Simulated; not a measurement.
**Band structure of Na$_{2}$Se**

```xyz
3
Lattice="0.0000 3.4242 3.4242 3.4242 0.0000 3.4242 3.4242 3.4242 0.0000" Properties=species:S:1:pos:R:3 pbc="T T T"
Se    0.0000    0.0000    0.0000
Na    1.7121    1.7121    1.7121
Na    5.1363    5.1363    5.1363
```

Atom numbers follow the list: Se1, Na2, Na3.

The structure comes from a relaxation in the same program, started in the fluorite type, and has space group Fm-3m. Whether it is a known phase or the ground state wasn't checked.

Computed with an electronic-structure code, DFT, PBE, all-electron LAPW, scalar-relativistic.

Sampling and basis: a Γ-centred 11×11×11 k mesh, Fermi–Dirac smearing of 0.05 eV, basis error target 0.5 meV/atom, no spin polarisation.

Points in fractions of the reciprocal vectors of this cell: Γ (0, 0, 0), X (0.5, 0, 0.5), U (0.625, 0.25, 0.625), K (0.375, 0.375, 0.75), L (0.5, 0.5, 0.5), W (0.5, 0.25, 0.75). The path joins them by straight lines in the order Γ–X–U–K–Γ–L–W–X; legs that retrace an earlier one aren't tabulated. Energies are in eV from the top of the valence band.

Task: Metal or insulator at this level of theory?

Result: An insulator or semiconductor: gap 2.01 eV, direct at Γ.

Task: Tabulate bands 17 to 24, counted from the lowest band of the run, along the path.

Result: 
| k (1/Å) | point | band 17 | band 18 | band 19 | band 20 | band 21 | band 22 | band 23 | band 24 |
| --- | --- | --- | --- | --- | --- | --- | --- | --- | --- |
| 0.00 | Γ | -22.56 | -10.55 | 0.00 | 0.00 | 0.00 | 2.01 | 6.99 | 6.99 |
| 0.23 |  | -22.56 | -10.52 | -0.43 | -0.08 | -0.08 | 2.68 | 6.62 | 7.21 |
| 0.46 |  | -22.55 | -10.43 | -1.04 | -0.27 | -0.27 | 3.69 | 5.96 | 6.46 |
| 0.69 |  | -22.55 | -10.34 | -1.41 | -0.44 | -0.44 | 3.71 | 5.45 | 7.10 |
| 0.92 | X | -22.55 | -10.31 | -1.53 | -0.51 | -0.51 | 3.49 | 5.27 | 8.07 |
| 1.00 |  | -22.55 | -10.31 | -1.52 | -0.55 | -0.50 | 3.55 | 5.32 | 8.02 |
| 1.08 |  | -22.55 | -10.31 | -1.47 | -0.67 | -0.48 | 3.70 | 5.47 | 7.86 |
| 1.16 |  | -22.55 | -10.31 | -1.40 | -0.82 | -0.44 | 3.92 | 5.68 | 7.64 |
| 1.24 | U | -22.55 | -10.31 | -1.29 | -0.99 | -0.39 | 4.18 | 5.83 | 7.40 |
| 1.38 |  | -22.55 | -10.31 | -1.25 | -1.01 | -0.43 | 4.43 | 5.87 | 7.00 |
| 1.52 |  | -22.55 | -10.31 | -1.24 | -0.97 | -0.49 | 4.67 | 5.80 | 6.73 |
| 1.66 |  | -22.55 | -10.31 | -1.25 | -1.01 | -0.43 | 4.43 | 5.87 | 7.00 |
| 1.80 | K | -22.55 | -10.31 | -1.29 | -0.99 | -0.39 | 4.18 | 5.83 | 7.40 |
| 2.05 |  | -22.55 | -10.35 | -1.31 | -0.87 | -0.22 | 5.09 | 5.18 | 6.72 |
| 2.29 |  | -22.55 | -10.42 | -1.15 | -0.42 | -0.07 | 3.94 | 6.22 | 6.45 |
| 2.53 |  | -22.56 | -10.51 | -0.53 | -0.10 | -0.01 | 2.73 | 6.70 | 7.07 |
| 2.78 | Γ | -22.56 | -10.55 | 0.00 | 0.00 | 0.00 | 2.01 | 6.99 | 6.99 |
| 2.98 |  | -22.56 | -10.53 | -0.41 | -0.02 | -0.02 | 2.52 | 6.78 | 7.09 |
| 3.17 |  | -22.56 | -10.46 | -1.06 | -0.08 | -0.08 | 3.37 | 6.44 | 6.99 |
| 3.37 |  | -22.57 | -10.39 | -1.53 | -0.13 | -0.13 | 3.93 | 6.28 | 6.66 |
| 3.57 | L | -22.57 | -10.37 | -1.69 | -0.16 | -0.16 | 4.08 | 6.24 | 6.53 |
| 3.73 |  | -22.57 | -10.36 | -1.64 | -0.33 | -0.19 | 4.38 | 5.67 | 6.71 |
| 3.90 |  | -22.56 | -10.34 | -1.47 | -0.68 | -0.31 | 5.05 | 5.06 | 6.91 |
| 4.06 |  | -22.55 | -10.31 | -1.24 | -0.97 | -0.49 | 4.67 | 5.80 | 6.73 |
| 4.22 | W | -22.55 | -10.31 | -1.08 | -1.08 | -0.63 | 4.54 | 6.50 | 6.64 |
| 4.33 |  | -22.55 | -10.31 | -1.27 | -0.88 | -0.61 | 4.31 | 6.11 | 6.86 |
| 4.45 |  | -22.55 | -10.31 | -1.41 | -0.70 | -0.57 | 3.91 | 5.67 | 7.64 |
| 4.56 |  | -22.55 | -10.31 | -1.50 | -0.56 | -0.53 | 3.61 | 5.37 | 7.96 |
| 4.68 | X | -22.55 | -10.31 | -1.53 | -0.51 | -0.51 | 3.49 | 5.27 | 8.07 |

Kohn–Sham gaps of semilocal functionals usually fall short of measured ones.

Cost: the run behind this (3 atoms in its input) took 17 s of wall time on one thread (processor not recorded). The program was a development build.
